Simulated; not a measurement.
**Na₃RhN₆O₁₂ — electric field gradients**

The cell is a COD entry, its atoms then relaxed with PBE in this cell.

Space group R-3m:H (No. 166); a = 7.9601, c = 14.8191 Å, γ = 120.00°.

```
site  Wyckoff  site symmetry       x       y       z
 Na1       3b            -3m  0.0000  0.0000  0.5000
 Na2       6c             3m  0.0000  0.0000  0.2663
  Rh       3a            -3m  0.0000  0.0000  0.0000
   N      18h             .m  0.7928  0.5857  0.4104
 O11      18h             .m  0.7914  0.5828  0.4938
 O17      18h             .m  0.8725  0.7449  0.3708
```

One atom of each set is listed; the run and its k-mesh use a cell of 22 atoms with edges of 6.75, 6.75, 6.75 Å.

Method: Kohn–Sham DFT, r2SCAN, plane waves and PAW, scalar-relativistic, 500 eV cutoff, Γ-centred 4×4×4 k-points, Fermi–Dirac smearing 0.02 eV.

Conventions: |V_zz| ≥ |V_yy| ≥ |V_xx|, η = (V_xx − V_yy)/V_zz, C_Q = eQV_zz/h. ν_Q = 3|C_Q|/[2I(2I − 1)].

Na-23: I = 3/2, Q = 104.0 mb; 14N: I = 1, Q = 20.44 mb; ¹⁷O: I = 5/2, Q = -25.58 mb. Nuclear quadrupole moments: year-2017 set (Pyykkö).

```json
{"site": "Na1", "atoms": "1", "first shell": "12 O at 2.60–2.88 Å", "C_Q (MHz)": "-0.897", "η": "0.00", "ν_Q (MHz)": "0.448"}
{"site": "Na2", "atoms": "2", "first shell": "6 O at 2.33–2.34 Å", "C_Q (MHz)": "-2.05", "η": "0.00", "ν_Q (MHz)": "1.02"}
{"site": "N", "atoms": "6", "first shell": "2 O at 1.24 Å, 1 Rh at 2.08 Å; also 2 Na at 3.15–3.30 Å", "C_Q (MHz)": "-3.49", "η": "0.17", "ν_Q (MHz)": "5.23"}
{"site": "O11", "atoms": "6", "first shell": "1 N at 1.24 Å; also 2 Na at 2.33–2.88 Å, 1 Rh at 2.93 Å", "C_Q (MHz)": "12.6", "η": "0.63", "ν_Q (MHz)": "1.90"}
{"site": "O17", "atoms": "6", "first shell": "1 N at 1.24 Å; also 2 Na at 2.34–2.60 Å, 1 Rh at 2.89 Å", "C_Q (MHz)": "12.5", "η": "0.73", "ν_Q (MHz)": "1.88"}
```

An axis of threefold or higher order runs through Na1 and Na2, so V_zz lies along it and η is zero.

Rh has no stable isotope with a ground-state quadrupole moment in the table, so these sites are left out.

The largest force is 0.6 eV/Å, so the atoms aren't at the calculated equilibrium and relaxing them would move these values. Without spin–orbit coupling (the program notes it for Rh) the gradients can shift by some per cent, and by up to a factor of two, as the program warns.

The run behind this (22 atoms in its input) took 56 s of wall time on one thread of Arm Neoverse V2. Command: `dft run input.yaml --threads 1 --pin off --max-ram 3072MiB --backend cpu --events-out ev --progress --plain --runs-dir out`. The host was shared with other jobs. The program was a development build.
